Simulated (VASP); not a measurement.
The system is In3GaN4.

```
In Ga N
1.0
    -1.72635    2.99012    0.00000
    -5.17905   -2.99012    0.00000
     3.45270    0.00000    5.62183
In Ga N
3 1 4
Cartesian
  -3.4527 -1.9934 2.8058
  -1.7263 0.9967 2.8058
  -1.7263 -0.9967 5.6167
  0.0000 1.9934 5.6167
  -1.7263 0.9967 4.9243
  1.7263 0.9967 4.9243
  -1.7263 -0.9967 2.1133
  0.0000 1.9934 2.1133
```

The cell comes from a database or a generator and needn't be the stable form of this composition.

| Quantity | Value |
| --- | --- |
| Program | VASP 6.6.1 |
| Task | relaxation of cell and atoms |
| Functional | PBEsol |
| Potentials or basis | VASP PAW PBE potentials, release 64 (In_d, Ga_d, N) |
| Cutoff | 600 eV |
| k mesh | 3 × 2 × 3 |
| Occupations | gaussian, width 0.02 eV |
| Spin | no spin polarisation |

At the start: pressure 1.2 GPa; volume 14.51 Å³/atom.

**Question.** How do energy, volume and symmetry change on relaxing?

**Answer.** Over 32 steps the energy falls by 56.5 meV/atom and the volume is 14.41 Å³/atom (-0.7 %); space group Cm (No. 8, to 0.05 Å).

The path:
```
step  energy change (eV)  largest force (eV/Å)  pressure (GPa)  volume (Å³)
   1              0.0000                2.1921            1.19       116.08
   2             -0.3682                0.5958           -2.43       117.89
   3             -0.3863                0.4872           -3.10       118.39
   4             -0.4232                0.4335            1.94       113.70
   5             -0.4347                0.3236            0.17       115.20
   6             -0.4420                0.1292            0.02       115.28
   7             -0.4421                0.1494            0.07       115.29
   8             -0.4453                0.1021           -0.19       115.42
   9             -0.4479                0.1040           -0.42       115.63
  10             -0.4502                0.0702            0.66       115.34
  11             -0.4502                0.0694           -0.05       115.33
  12             -0.4505                0.0490           -0.03       115.33
  13             -0.4506                0.0525           -0.04       115.33
  14             -0.4509                0.0395            0.05       115.29
  15             -0.4511                0.0370            0.05       115.26
  16             -0.4513                0.0513            0.15       115.21
  17             -0.4515                0.0395           -0.05       115.26
  18             -0.4517                0.0343           -0.04       115.30
  19             -0.4519                0.0233           -0.20       115.37
  20             -0.4519                0.0218           -0.16       115.41
  21             -0.4519                0.0208           -0.30       115.48
  22             -0.4519                0.0274           -0.18       115.44
  23             -0.4519                0.0200           -0.23       115.46
  24             -0.4521                0.0189           -0.13       115.42
  25             -0.4521                0.0192           -0.16       115.41
  26             -0.4522                0.0213           -0.08       115.38
  27             -0.4522                0.0293           -0.02       115.32
  28             -0.4522                0.0294           -0.17       115.35
  29             -0.4522                0.0276           -0.07       115.33
  30             -0.4522                0.0300           -0.09       115.34
  31             -0.4522                0.0273           -0.08       115.34
  32             -0.4523                0.0099           -0.01       115.29
```

Final structure:
```cif
data_structure
_symmetry_space_group_name_H-M 'P 1'
_symmetry_Int_Tables_number 1
_cell_length_a 3.4580
_cell_length_b 5.9665
_cell_length_c 6.5547
_cell_angle_alpha 116.824
_cell_angle_beta 105.294
_cell_angle_gamma 90.000
_cell_volume 115.29
loop_
_atom_site_label
_atom_site_type_symbol
_atom_site_fract_x
_atom_site_fract_y
_atom_site_fract_z
_atom_site_occupancy
In1 In 0.25489 0.92015 0.50978 1
In2 In 0.74399 0.41011 0.48798 1
In3 In 0.49870 0.82918 0.99739 1
Ga1 Ga 0.00039 0.33905 0.00077 1
N1 N 0.93767 0.58493 0.87534 1
N2 N 0.44956 0.13688 0.89911 1
N3 N 0.17613 0.51265 0.35226 1
N4 N 0.68868 0.01705 0.37736 1
```

Caveat: the k mesh is coarse (spacing up to 0.63 Å⁻¹), so the values aren't converged; the PAW data sets were made with another functional, which shifts forces and pressure a little.

Cost: the PBEsol cell relaxation behind this (8 atoms in its input) took 14 min of wall time on 2 MPI ranks of Intel Xeon Platinum 8175M (Skylake/Cascade Lake). Command: `mpirun -np 2 vasp_std > vasp.out`. The host was shared with other jobs, which can slow a run.
